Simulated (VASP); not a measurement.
# MgO: training a machine-learned force field on the fly

MgO, Fm-3m (no. 225), 32 atoms in the cell. PBE, on-the-fly training of a machine-learned force field; PAW potentials Mg, O (PBE set).

Ensemble: NpT.

## Input

INCAR.step1:
```
GGA = PE ; PREC = Normal
ENCUT = 520 ; EDIFF = 1E-5
NELM = 60 ; ALGO = Normal
LREAL = Auto ; LASPH = T
ISMEAR = 0 ; SIGMA = 0.05
ISYM = 0 ; LWAVE = F
LCHARG = F ; IBRION = 0
NSW = 4000 ; POTIM = 1.0
TEBEG = 210 ; TEEND = 910
MDALGO = 3 ; ISIF = 3
LANGEVIN_GAMMA = 10 10 ; LANGEVIN_GAMMA_L = 10
PMASS = 100 ; RANDOM_SEED = 770448 0 0
ML_LMLFF = T ; ML_MODE = train
KPAR = 4 ; NCORE = 2
```

INCAR.step2:
```
GGA = PE ; PREC = Normal
ENCUT = 520 ; EDIFF = 1E-5
NELM = 60 ; ALGO = Normal
LREAL = Auto ; LASPH = T
ISMEAR = 0 ; SIGMA = 0.05
ISYM = 0 ; LWAVE = F
LCHARG = F ; ML_LMLFF = T
ML_MODE = refit ; KPAR = 4
NCORE = 2
```

KPOINTS:
```
k-points
0
Monkhorst-Pack
  2 2 2
```

POSCAR:
```
MgO
1.0
    0.0000000000      4.1940027854      4.1940027854
    4.1940027854      0.0000000000      4.1940027854
    8.3880055708      8.3880055708      0.0000000000
Mg O
16 16
Direct
    0.0000000000      0.0000000000      0.0000000000
    0.0000000000      0.0000000000      0.2500000000
    0.0000000000      0.0000000000      0.5000000000
    0.0000000000      0.0000000000      0.7500000000
    0.0000000000      0.5000000000      0.0000000000
    0.0000000000      0.5000000000      0.2500000000
    0.0000000000      0.5000000000      0.5000000000
    0.0000000000      0.5000000000      0.7500000000
    0.5000000000      0.0000000000      0.0000000000
    0.5000000000      0.0000000000      0.2500000000
    0.5000000000      0.0000000000      0.5000000000
    0.5000000000      0.0000000000      0.7500000000
    0.5000000000      0.5000000000      0.0000000000
    0.5000000000      0.5000000000      0.2500000000
    0.5000000000      0.5000000000      0.5000000000
    0.5000000000      0.5000000000      0.7500000000
    0.2500000000      0.2500000000      0.1250000000
    0.2500000000      0.2500000000      0.3750000000
    0.2500000000      0.2500000000      0.6250000000
    0.2500000000      0.2500000000      0.8750000000
    0.2500000000      0.7500000000      0.1250000000
    0.2500000000      0.7500000000      0.3750000000
    0.2500000000      0.7500000000      0.6250000000
    0.2500000000      0.7500000000      0.8750000000
    0.7500000000      0.2500000000      0.1250000000
    0.7500000000      0.2500000000      0.3750000000
    0.7500000000      0.2500000000      0.6250000000
    0.7500000000      0.2500000000      0.8750000000
    0.7500000000      0.7500000000      0.1250000000
    0.7500000000      0.7500000000      0.3750000000
    0.7500000000      0.7500000000      0.6250000000
    0.7500000000      0.7500000000      0.8750000000
```

Commands (each step's output is kept before the next begins):
```
cat potpaw_PBE.64/Mg/POTCAR potpaw_PBE.64/O/POTCAR > POTCAR
cp INCAR.step1 INCAR
mpirun -np 8 vasp_std > vasp.out
cp ML_ABN ../ML_AB1
cp ML_FFN ../ML_FFB
cp ML_ABN ML_AB
cp INCAR.step2 INCAR
mpirun -np 8 vasp_std > vasp.out
cp ML_FFN ../ML_FF
```

## Result

- Force error on the training data (eV/Å): 0.0057
- Energy error on the training data (eV/atom): 0.00007
- Steps with first-principles forces: 88
- Steps in all: 3501

Stages of the training:

| From (K) | To (K) | Steps | With first-principles forces | Force error (eV/Å) |
|---|---|---|---|---|
| 210 | 910 | 3501 | 88 | 0.0075 |

Its time limit ended the stage from 210 to 910 K at step 3501 of 4000, near 823 K.

The force field was trained in 3501 steps, 88 of them with a first-principles calculation.

Limits: the cell is only 4.8 Å across, so each atom moves in step with near copies of itself.

VASP 6.6.1 took 4515 s on 8 cores (Intel Xeon Platinum 8559C (Emerald Rapids)), a shared host.
